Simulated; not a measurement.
# EuCo3B2: reading a single point

```
CELL_PARAMETERS angstrom
2.61146 4.48110 -0.00799
-2.64982 4.50324 -0.01171
0.00231 -0.00705 3.24712
ATOMIC_POSITIONS crystal
Co 0.47176 0.52050 0.56736
Co 0.55960 0.96591 0.46496
Co 0.00074 0.49629 0.47552
B 0.35384 0.33875 0.99001
B 0.65946 0.65453 0.99576
Eu 0.00852 0.99625 0.12620
```

The numbers come from plane-wave PAW DFT: r2SCAN, collinear spin, 500 eV, 4×4×6 (shifted by 0, 0.5, 0 steps) k points, fermi-dirac occupations (width 0.1 eV). Nothing was relaxed.

Magnetic state (reached from a saved solution, and it need not be the lowest): Co1 up, Co2 down, Co3 up, Eu6 down.

(1) Which atom feels the largest force, and which way?

(2) Is the cell too large or too small?

(3) Metal or insulator?

(4) How large are the moments?

(5) Which element gives electrons and which takes them?

Origin: a cell with some sites substituted, so it need not be a known compound. Caveats: the k mesh is coarse if the cell is a metal; atoms or cell far from equilibrium; f shells without a U or exact exchange are poorly placed.

Results:

(1) The largest is on Co2: 2.23 eV/Å, components (-1.99, -0.74, 0.66). It makes 122° with the line to a nearest neighbour, B5 at 2.10 Å.

(2) The pressure is -13.5 GPa (compression positive), so with the atoms held at these fractions the cell would first shrink; the forces are large, so a full relaxation may end otherwise. The principal stresses -21.0, -11.2, -8.3 GPa differ, so its shape would change too.

(3) It is a metal, with about 5.2 states/eV a cell as the mean within 0.25 eV of the Fermi level, mostly Co d (47 %) and Eu f (34 %).

(4) Co1 +1.03, Co2 -0.90, Co3 +1.22, Eu6 -6.80 μB of spin moment in Bader basins; net size 5.54 μB a cell.

(5) Bader charges in e: Eu +1.26, Co -0.14 to +0.00, B -0.54. In the mean Eu gives up most and B takes most.

Time and hardware: the run behind this (6 atoms in its input) needed 4.3 min on one thread (processor not recorded). The program was a development build.
